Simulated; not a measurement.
KCl, CsCl type at its r2SCAN geometry, run in a plane-wave code at 4 levels of theory. The calculation is spin-unpolarised, and the structure need not be a phase that has been made.

The r2SCAN input:
```yaml
crystal:
  lattice:
    - [3.771168699, 0.0, 0.0]
    - [0.0, 3.771168699, 0.0]
    - [0.0, 0.0, 3.771168699]
  atoms:
    - { symbol: K, position: [0.0, 0.0, 0.0] }
    - { symbol: Cl, position: [0.5, 0.5, 0.5] }
kpoints:
  mp_grid: { grid: [8, 8, 8] }
  band_path:
    path:
      - [0.0, 0.0, 0.0]
      - [0.0, 0.5, 0.0]
      - [0.5, 0.5, 0.0]
      - [0.5, 0.5, 0.5]
      - [0.0, 0.5, 0.5]
    npoints: 1
hamiltonian:
  xc: r2scan
scf:
  occupations: { method: fixed }
  n_extra_bands: 4
output:
  forces: true
  stress: true
  eigenvalues: true
```

Main results, then, where recorded, the levels near the gap in eV from the Fermi energy (columns number the bands from 0), one row a point of the path (Γ, X, M, R, M):
```
Crystal: 2 atoms, lattice volume = 53.632 Å³
Symmetry: 48 space group operations
Space group: Pm-3m (ITA 221)
```
```
Basis set: ecut = 500 eV, 1357 PW (Γ)
k-points: 35 of 512
SCF converged after 6 iterations
Free energy (F): -2630.374501 eV
Fermi energy:    2.175616 eV
--- Stress (GPa, compression-positive) ---
       -0.005345       0.000000       0.000000
        0.000000      -0.005345       0.000000
        0.000000       0.000000      -0.005345
  P = ⅓ Tr σ = -0.0053 GPa (-0.053 kbar)
```
```tsv
band_5	band_6	band_7	band_8	band_9	band_10
-0.215	-0.215	-0.215	5.801	7.081	7.081
-1.904	-0.234	-0.234	8.559	8.712	9.316
-1.295	-1.295	0.000	6.845	8.075	9.689
-1.457	-1.457	-1.457	9.607	9.607	9.607
-1.295	-1.295	0.000	6.845	8.075	9.689
```

The r2SCAN gap is indirect, 5.80 eV (M to Γ), below the direct gap of 6.02 eV at Γ.

HSE06. Against the first input these blocks differ (the band path and keys that only write files left aside):
```yaml
kpoints:
  mp_grid: { grid: [6, 6, 6] }
hamiltonian:
  xc: hse06
```

```
Basis set: ecut = 420 eV, 1021 PW (Γ)
k-points: 20 of 216
Exchange kernel: α = 0.2500, screened, ω = 0.2079 Å⁻¹, Wigner–Seitz truncation, v(0) = 1046.5733 eV·Å³, q-mesh 6×6×6
hybrid outer 1: dexx = +1.835e-3 eV, tail = 6.93e-6 eV
hybrid outer 2: dexx = +2.630e-7 eV, tail = 3.15e-9 eV, Δε = 1.13e-3 eV
hybrid SCF converged: 2 outer / 8 inner (+2 warm-up)
Free energy (F): -2622.737166 eV
Fermi energy:    1.618681 eV
--- Stress (GPa, compression-positive) ---
        0.624862       0.000000       0.000000
        0.000000       0.624862       0.000000
        0.000000       0.000000       0.624862
  P = ⅓ Tr σ = 0.6249 GPa (6.249 kbar)
```
```tsv
band_5	band_6	band_7	band_8	band_9	band_10
-0.230	-0.230	-0.230	6.365	7.949	7.949
-2.014	-0.244	-0.244	9.359	9.549	10.094
-1.374	-1.374	0.000	7.599	8.856	10.625
-1.534	-1.534	-1.534	10.345	10.345	10.345
-1.374	-1.374	0.000	7.599	8.856	10.625
```

With HSE06 the valence top lies at M and the conduction bottom at Γ, 6.37 eV higher; the smallest vertical gap, at Γ, is 6.59 eV. At this geometry HSE06 finds +0.6 GPa, compression counted positive: its own equilibrium volume is larger. (The program warns that its thresholds are loose for a hybrid's stress.)

DDH-PBE0. Against the first input these blocks differ (the band path and keys that only write files left aside):
```yaml
crystal:
  host: atoms
kpoints:
  mp_grid: { grid: [6, 6, 6] }
hamiltonian:
  xc:
    exchange: pbe
    correlation: pbe
    exx: { coeff: inverse_dielectric }
```

```
ε∞ on k-mesh 4×4×4 of a primitive cell: xx 2.6034, yy 2.6034, zz 2.6034; 3/Tr ε∞, of that cell with its empty space = 0.3841058526112643
Basis set: ecut = 420 eV, 1021 PW (Γ)
k-points: 20 of 216
hybrid outer 1: dexx = +9.042e-3 eV, tail = 2.92e-5 eV
hybrid outer 2: dexx = +8.874e-7 eV, tail = 4.57e-8 eV, Δε = 3.70e-3 eV
hybrid SCF converged: 2 outer / 10 inner (+2 warm-up)
Free energy (F): -2624.346136 eV
Fermi energy:    0.480637 eV
--- Stress (GPa, compression-positive) ---
        0.271503       0.000000       0.000000
        0.000000       0.271503       0.000000
        0.000000       0.000000       0.271503
  P = ⅓ Tr σ = 0.2715 GPa (2.715 kbar)
```
```tsv
band_5	band_6	band_7	band_8	band_9	band_10
-0.241	-0.241	-0.241	8.221	9.880	9.880
-2.116	-0.256	-0.256	11.265	11.589	12.109
-1.453	-1.453	0.000	9.503	10.833	12.714
-1.616	-1.616	-1.616	12.267	12.267	12.267
-1.453	-1.453	0.000	9.503	10.833	12.714
```

DDH-PBE0 gives an indirect gap of 8.22 eV, from M to Γ; the least direct gap is 8.46 eV at Γ. The mean stress, +0.3 GPa, is small, and the program warns that its thresholds are loose for a hybrid's stress.

Q: In the first input these blocks are replaced (the band path and keys that only write files left aside):
```yaml
kpoints:
  mp_grid: { grid: [6, 6, 6] }
hamiltonian:
  xc: r2scan0
```
What comes out?

A:
```
Basis set: ecut = 500 eV, 1357 PW (Γ)
k-points: 20 of 216
hybrid outer 1: dexx = +8.316e-4 eV, tail = 3.01e-6 eV
hybrid outer 2: dexx = +3.817e-8 eV, tail = 7.64e-9 eV, Δε = 1.56e-3 eV
hybrid SCF converged: 2 outer / 8 inner (+2 warm-up)
Free energy (F): -2630.137476 eV
Fermi energy:    0.970748 eV
--- Stress (GPa, compression-positive) ---
       -0.169617       0.000000       0.000000
        0.000000      -0.169617       0.000000
        0.000000       0.000000      -0.169617
  P = ⅓ Tr σ = -0.1696 GPa (-1.696 kbar)
```
```tsv
band_5	band_6	band_7	band_8	band_9	band_10
-0.234	-0.234	-0.234	7.529	9.022	9.022
-2.060	-0.250	-0.250	10.536	10.666	11.317
-1.412	-1.412	0.000	8.706	10.044	11.851
-1.576	-1.576	-1.576	11.486	11.486	11.486
-1.412	-1.412	0.000	8.706	10.044	11.851
```
The r2SCAN0 gap is indirect, 7.53 eV (M to Γ), below the direct gap of 7.76 eV at Γ. The mean stress, -0.2 GPa, is small, and the program warns that its thresholds are loose for a hybrid's stress.

Small level splittings and stresses of the hybrids carry the error of their coarser meshes.

Totals of different functionals can't be compared.

The meshes of the hybrids are coarse, so their gaps aren't converged to the digits shown.

Timing: 8 timed runs behind this (inputs of 2 atoms) needed 5.9 s to 3 min of wall time each (median 26 s), on 2 threads of Intel Xeon at 2.5 GHz (Skylake/Cascade Lake). Among them: PBE band structure, 5.9 s; r2SCAN single point, 9.7 s; PBE relaxation, 13 s; r2SCAN relaxation, 27 s; r2SCAN0 single point, 2.3 min; HSE06 single point, 3 min. Launch command: `dft run input.yaml --threads 2 --pin off --max-ram 2211MiB --backend cpu --events-out ev --progress --plain --runs-dir out`. The times give a sense of scale, and aren't a controlled comparison. The machines were shared, so the times are rough. The program was a development build.
